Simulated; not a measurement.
# A Ga vacancy in spinel MgGa2O4, 55 atoms, charge 0

Computed with DFT, PBEsol, PAW, plane waves.

Command:

```sh
dft run in.yaml --threads 8 --pin off --max-ram 118750MiB --runs-dir r --events-out ev --progress --plain --backend cuda --devices 0, --max-vram 170GiB
```

The input less its lattice and atoms (starting moments on atoms near the defect: 1 μB in all):

```yaml
crystal:
  symmetry: { detect: false }
kpoints:
  mp_grid: { grid: [1, 1, 1], shift: [0.25, 0.25, 0.25] }
hamiltonian:
  xc: pbesol
magnetization:
  spin_polarized: true
  initial_magnetization: 1
  spin_locking: { lock_magnetization: hard }
scf:
  occupations: { method: fermi_dirac, width: 0.01 }
relax:
  f_tol: 0.03
  max_steps: 80
  escape_saddle: false
  adjacent_minimum: "off"
output:
  forces: true
  eigenvalues: true
  populations: true
```

Start:

```
Mg Ga O
1.0
     8.35997    0.00000    0.00000
     0.00000    8.35997    0.00000
     0.00000    0.00000    8.35997
Mg Ga O
8 15 32
Direct
  0.87208 0.37328 0.37608
  0.37064 0.86934 0.37334
  0.37340 0.37827 0.87401
  0.12400 0.12732 0.12564
  0.87898 0.87468 0.87340
  0.62693 0.62014 0.12530
  0.62671 0.12410 0.62416
  0.12694 0.62392 0.62091
  0.50178 0.00557 0.99730
  0.75002 0.25013 0.00106
  0.75417 0.99998 0.24798
  0.00159 0.50488 0.99761
  0.25191 0.75246 0.99740
  0.99989 0.99574 0.50040
  0.24999 0.24861 0.49661
  0.24525 0.50032 0.25199
  0.50292 0.25083 0.25002
  0.75002 0.75390 0.49994
  0.25142 0.99975 0.74657
  0.74669 0.49662 0.74863
  0.00266 0.74605 0.25278
  0.00003 0.24858 0.75341
  0.49879 0.74670 0.75308
  0.50830 0.01427 0.23717
  0.74206 0.23739 0.23859
  0.51119 0.23572 0.01090
  0.73805 0.01032 0.01627
  0.00906 0.51418 0.23825
  0.24156 0.73441 0.23461
  0.01239 0.74013 0.01443
  0.23615 0.50803 0.01514
  0.00944 0.01014 0.73859
  0.23612 0.23777 0.74254
  0.00929 0.23839 0.50765
  0.23566 0.01192 0.50900
  0.26417 0.25646 0.25763
  0.48782 0.49375 0.26213
  0.49056 0.25775 0.49096
  0.26531 0.48081 0.48971
  0.50884 0.50918 0.73768
  0.73764 0.73866 0.73803
  0.50848 0.73812 0.51577
  0.74178 0.51305 0.51133
  0.75961 0.76474 0.26115
  0.99085 0.99240 0.26190
  0.98524 0.75681 0.48950
  0.75646 0.98801 0.48793
  0.75953 0.25968 0.76057
  0.98346 0.48893 0.76127
  0.99287 0.25496 0.99197
  0.75825 0.49054 0.98614
  0.25730 0.75794 0.76214
  0.49133 0.98680 0.75941
  0.48002 0.76050 0.98818
  0.25889 0.98821 0.98878
```

Steps:

```json
{"step": "start", "energy less the first (eV)": "0.000", "largest force component (eV/Å)": "1.399"}
{"step": "1", "energy less the first (eV)": "-0.883", "largest force component (eV/Å)": "0.979"}
{"step": "2", "energy less the first (eV)": "-1.255", "largest force component (eV/Å)": "0.247"}
{"step": "3", "energy less the first (eV)": "-1.299", "largest force component (eV/Å)": "0.052"}
{"step": "4", "energy less the first (eV)": "-1.302", "largest force component (eV/Å)": "0.008"}
```

A structure on the way, about -1.25 eV from the start:

```xyz
55
Lattice="8.3600 0.0000 0.0000 0.0000 8.3600 0.0000 0.0000 0.0000 8.3600" Properties=species:S:1:pos:R:3 pbc="T T T"
Mg    7.2996    3.0985    3.1300
Mg    3.1029    7.3267    3.1046
Mg    3.1209    3.1258    7.3146
Mg    1.0278    1.0449    1.0414
Mg    7.3322    7.3152    7.3079
Mg    5.2429    5.2092    1.0407
Mg    5.2440    1.0388    5.2334
Mg    1.0337    5.2508    5.2362
Ga    4.1813    0.0045    8.3493
Ga    6.2780    2.0846    8.3578
Ga    6.2698    8.3383    2.0774
Ga    0.0104    4.1835    8.3537
Ga    2.0979    6.2827    0.0050
Ga    8.3574    0.0028    4.1727
Ga    2.0957    2.1195    4.1677
Ga    2.1013    4.1721    2.1042
Ga    4.1562    2.0697    2.0788
Ga    6.2390    6.2658    4.1916
Ga    2.0965    0.0014    6.2629
Ga    6.2761    4.1821    6.2753
Ga    8.3448    6.2419    2.0972
Ga    0.0121    2.0875    6.2769
Ga    4.1871    6.2441    6.2666
O     4.2601    0.0771    1.9682
O     6.1687    1.9755    1.9814
O     4.2809    1.9708    0.0664
O     6.1740    0.0741    0.0932
O     0.0803    4.2618    1.9918
O     1.9802    6.1653    1.9981
O     0.0837    6.1678    0.1012
O     1.9811    4.2620    0.0972
O     0.0863    0.0901    6.1624
O     1.9893    1.9852    6.1827
O     0.0851    1.9898    4.2768
O     1.9836    0.0985    4.2753
O     2.1614    2.1646    2.1790
O     4.0396    3.9943    1.9942
O     4.0409    2.0011    4.0149
O     2.0045    4.0607    4.0412
O     4.3492    4.3104    6.3631
O     6.1827    6.1945    6.1859
O     4.2739    6.3610    4.3281
O     6.3381    4.3134    4.3373
O     6.3506    6.3558    2.1888
O     8.2607    8.2547    2.1856
O     8.2564    6.3688    4.0832
O     6.3588    8.2630    4.0803
O     6.3769    2.1812    6.3680
O     8.2773    4.0852    6.3827
O     8.2660    2.1704    8.2643
O     6.3823    4.0758    8.2805
O     2.1728    6.3668    6.3766
O     4.0841    8.2648    6.3715
O     4.0697    6.3545    8.2706
O     2.1791    8.2652    8.2636
```

End:

```
Mg Ga O
1.0
     8.35997    0.00000    0.00000
     0.00000    8.35997    0.00000
     0.00000    0.00000    8.35997
Mg Ga O
8 15 32
Direct
  0.87547 0.37212 0.37354
  0.37123 0.87719 0.37277
  0.37361 0.37244 0.87686
  0.12388 0.12328 0.12455
  0.87557 0.87496 0.87520
  0.62633 0.62522 0.12293
  0.62678 0.12341 0.62615
  0.12176 0.62751 0.62695
  0.50027 0.99808 0.99852
  0.75026 0.24860 0.99991
  0.74891 0.99854 0.25007
  0.00075 0.49852 0.00121
  0.24900 0.74978 0.99986
  0.99867 0.00015 0.49986
  0.25154 0.25404 0.49958
  0.25328 0.50007 0.25289
  0.49798 0.24891 0.24941
  0.74494 0.74725 0.50025
  0.25006 0.99979 0.74902
  0.74995 0.50077 0.75031
  0.99899 0.74873 0.25067
  0.00028 0.24989 0.74969
  0.49883 0.74557 0.74702
  0.51064 0.00827 0.23533
  0.73790 0.23692 0.23818
  0.51184 0.23474 0.00872
  0.73920 0.00996 0.01134
  0.00967 0.51091 0.23763
  0.23793 0.73813 0.23799
  0.01072 0.73838 0.01179
  0.23742 0.51137 0.01048
  0.01140 0.01103 0.73885
  0.23884 0.23882 0.73794
  0.00999 0.23697 0.51211
  0.23629 0.01070 0.51157
  0.25774 0.25943 0.25976
  0.48335 0.47925 0.23687
  0.48264 0.23762 0.48045
  0.23833 0.48642 0.48285
  0.51954 0.51543 0.76280
  0.73946 0.74106 0.73998
  0.51244 0.76061 0.51692
  0.76109 0.51616 0.51926
  0.76002 0.75995 0.26180
  0.98780 0.98745 0.26090
  0.98820 0.76255 0.48817
  0.76181 0.98874 0.48767
  0.76186 0.26092 0.76160
  0.99050 0.48821 0.76438
  0.98886 0.25965 0.98842
  0.76405 0.48699 0.99103
  0.26074 0.76093 0.76172
  0.48792 0.98919 0.76205
  0.48750 0.76140 0.98924
  0.26048 0.98815 0.98792
```

The calculation finished and met its thresholds.

Time: 6 s of wall time on one NVIDIA GB200 with 8 processor threads, on a host shared with other runs; peak host memory 1.9 GiB.

**Question.** How much energy did the relaxation gain, and which atom moved most?

**Answer.** 1.30 eV in 4 steps, from a start with small random displacements; atom 37 (O) moved 0.25 Å, the median atom 0.05 Å (drift of the whole cell removed).

The moment started at 1 μB and ended at 1.0 μB; no other spin state is shown. The program warned that the state may not be the lowest. The one k point has no symmetry partners, which can distort the end along one axis.
